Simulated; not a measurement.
Recipe of this trial structure of NaSiBr₂: Na between sheets of the AuI2 type, stage 1 (Pmn2_1, No. 31) (host SiBr2; sites filled 1 of 1). A sheet's type names the database crystal that the layer was cut from. The dimensions are guesses.

```
Na Si Br
1.0
     3.45878    0.00000    0.00000
     0.00000    3.45878    0.00000
     0.00000    0.00000   13.03362
Na Si Br
2 2 4
Direct
  0.50000 0.75000 0.36344
  0.00000 0.25000 0.86344
  0.00000 0.00000 0.11344
  0.50000 0.00000 0.61344
  0.00000 0.50000 0.22688
  0.50000 0.00000 0.00000
  0.50000 0.50000 0.72688
  0.00000 0.00000 0.50000
```

The calculation used DFT PBE, scalar-relativistic, plane waves, PAW. Cutoff 420 eV, Gaussian smearing, Γ-centred meshes. Cell and atoms relax first on a coarse mesh and then on a finer one. In between, the cell is made exact in the group found at 0.06 Å. In metals the finer mesh still leaves noise of several meV/atom or more. The steps can't lower the symmetry of their start. No spin polarisation.

A guess keeps its type if space group and coordination stay and the shape of the cell changes little (axis ratios within about 15 %, angles within 6°); the volume may change.

Question: Does it keep its structure type, or change into something else?

Answer: It doesn't keep its type. The symmetry goes from Pmn2_1 (No. 31) to Imm2 (No. 44), and the primitive cell from 8 to 4 atoms. The volume per atom grows by 63.1 %, from 19.5 to 31.8 Å³. The shortest distance goes from 2.28 Å (Si–Br) to 2.62 Å (Si–Br). Counting neighbours within 15 % of an atom's shortest distance, the start has Br 2, Na 4, Si 4 and the end Br 2/5, Na 4, Si 2. In detail, at the end Na has 4 Br at 2.84 Å and 2 Br at 3.54 Å; Si is surrounded by 2 Br at 2.62 Å and 1 Br at 3.16 Å; around Br on its first site lie 4 Na at 2.84 Å and 1 Si at 3.16 Å; 1 more site not described.

```xyz
4
Lattice="-1.8551 1.9918 8.6004 1.8551 -1.9918 8.6004 1.8551 1.9918 -8.6004" Properties=species:S:1:pos:R:3 pbc="T T T"
Na    1.8551    0.0000    7.2610
Si    1.8551    0.0000    2.6334
Br    0.0000    1.9918    8.0723
Br    0.0000    0.0000   12.9300
```

The zero of energy is the elements' standard structures at the same level; no fitted shifts are applied. The references include crystalline Br.

Question: At what energy does it end?

Answer: −0.43 eV/atom. It lies below the elements, which doesn't yet make it stable against other compounds or structures.

The last run used a 10×10×4 mesh (in the run's order of axes) for its 8-atom cell and Gaussian smearing of 0.10 eV. The end has Pmn2_1 (No. 31) at a tolerance of 0.01 Å; the cell shown is made exact in the group found at 0.05 Å. Weakly bound directions are ill-defined at this level, which has no dispersion term. An odd number of electrons in the primitive cell allows no gap without spin; a larger cell or a magnetic state could open one. The reference form of Br is held partly by dispersion forces, which this level lacks. Symmetry constrained the relaxation, so the result can be a saddle point.

In counts of neighbours, a slash parts the counts of unlike sites.

Wall time of the runs with 8 atoms in the input, where recorded: PBE single point, 12 s; PBE cell relaxation (2 runs), 7.4 to 7.9 min each. They ran on one thread of Intel Xeon at 2.7 GHz. Launch command: `dft run input.yaml --threads 1 --pin off --max-ram 2560MiB --backend cpu --events-out ev --progress --plain --runs-dir out`. Each time covers all that its run computed. The machines were shared, and the program was a development build.
